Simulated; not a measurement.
How far is this Zn3CdSe4 from the hull?

All numbers below come from an electronic-structure code, DFT PBE, scalar-relativistic, plane waves, PAW. Settings: cutoff 420 eV, Γ-centred meshes spaced at most about 0.3 Å⁻¹ (2π included), Gaussian smearing. No spin polarisation.

Formation energies are uncorrected and refer to the elements' standard structures at the same level.

Temperature and zero-point effects are left out. The reference form of Se is held partly by dispersion forces, which this level lacks.

The competitors are the elements and 8 reference phases of this chemical system (from databases or known types: CdSe, CdSe2, Zn3CdSe4, Zn4CdSe5, ZnCd3Se4, ZnCdSe2, ZnSe, ZnSe2), relaxed at the same level; other known phases may be missing.

The candidate was reached from: Zn and Cd ordered on wurtzite sites.

```
Zn Cd Se
1.0
     4.12052    0.00000    0.00000
    -2.06026    3.56848    0.00000
     0.00000    0.00000   13.62398
Zn Cd Se
3 1 4
Direct
  0.00000 0.00000 0.75036
  0.66667 0.33333 0.50878
  0.66667 0.33333 0.99132
  0.00000 0.00000 0.25392
  0.00000 0.00000 0.44978
  0.00000 0.00000 0.93297
  0.66667 0.33333 0.17323
  0.66667 0.33333 0.69137
```

Task: Is it stable, and against what?

Result: Not stable. Its formation energy is -0.672 eV/atom. The lowest competing mixture at this composition is this:

```tsv
phase	space group	source	share of atoms	ΔE_f (eV/atom)
CdSe	F-43m (No. 216)	Materials Project	0.2500	-0.633
ZnSe	F-43m (No. 216)	Materials Project	0.7500	-0.713
```

The mixture lies at -0.693 eV/atom, and the candidate lies 21 meV/atom above it (22 meV/atom from unrounded values). The candidate matches no cell in the subsets of the Crystallography Open Database and the Materials Project at hand. Such a margin is small enough for a metastable phase. Whether it is a true minimum wasn't tested by phonons.
